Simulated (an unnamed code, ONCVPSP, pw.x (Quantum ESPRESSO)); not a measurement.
Equation-of-state test of one ONCV potential (germanium)

ONCVPSP 4.0.1.1 (patched build) input, shortened (lines: element, Z, core and valence counts, functional; n l f; lmax; l rc ep ncon nbas qcut; lloc lpopt rc5 dvloc0; l nproj debl; icmod fcfact rcfact), LDA (Perdew-Wang 92), scalar-relativistic:

```
  Ge 32.00    6    2  -001012      upf
    1    0    2.00
    2    0    2.00
    2    1    6.00
    3    0    2.00
    3    1    6.00
    3    2   10.00
    4    0    2.00
    4    1    2.00
    2
    0    1.75    0.00    4    8    4.00
    1    2.15    0.00    4    9    4.30
    2    2.30    0.14    4    8    4.90
    4    3    1.40    0.00
    0    1    0.90
    1    2    2.60
    2    1    2.40
    0    0.00    0.00
```

Crystal test: diamond Ge in pw.x 7.5, no spin, 8³ k-points, Fermi–Dirac smearing 0.01 Ry, cutoffs 105/420 Ry. The reference is all-electron LAPW (unnamed code) with the same functional, mesh and smearing; V0 and B0 come from Birch–Murnaghan fits to the pressures at five volumes. Errors are pseudo minus all-electron; Δ is the rms difference of the E(V) curves that follow from these fits, minima aligned, over ±6 % about the mean V0. Mesh and smearing are coarse, so the numbers serve the comparison and aren't converged zero-temperature values; the lattice is a test structure that the element need not adopt.

```tsv
V (Å³/atom)	P all-electron (GPa)	P pseudo (GPa)
21.111	4.14	1.67
21.666	1.94	-0.33
22.222	0.06	-2.04
22.778	-1.56	-3.51
23.333	-2.98	-4.79
```

All-electron: a0 = 5.625 Å (V0 = 22.24 Å³/atom), B0 = 69.8 GPa.

Pseudopotential: mean pressure error (GPa): -2.12; a0 (Å): 5.567; a0 error (%): -1.02; B0 error (%): +5.5; Δ (meV/atom): 10.5. This is a poor potential for the solid.

Q: At the middle volume, how do free energy and pressure move when the wave cutoff is lowered (ecutrho kept at four times it)?

A:

| cutoff (Ry) | shift of F (meV/atom) | shift of P (GPa) |
| --- | --- | --- |
| 47 | +10.5 | +0.00 |
| 63 | +5.4 | +0.02 |
| 84 | +3.8 | +0.02 |

The run at the middle volume (29 k-points, 7 iterations) took about 54 s on one core of a shared host (Neoverse-N1, 64 threads, 124 GiB, load 58).
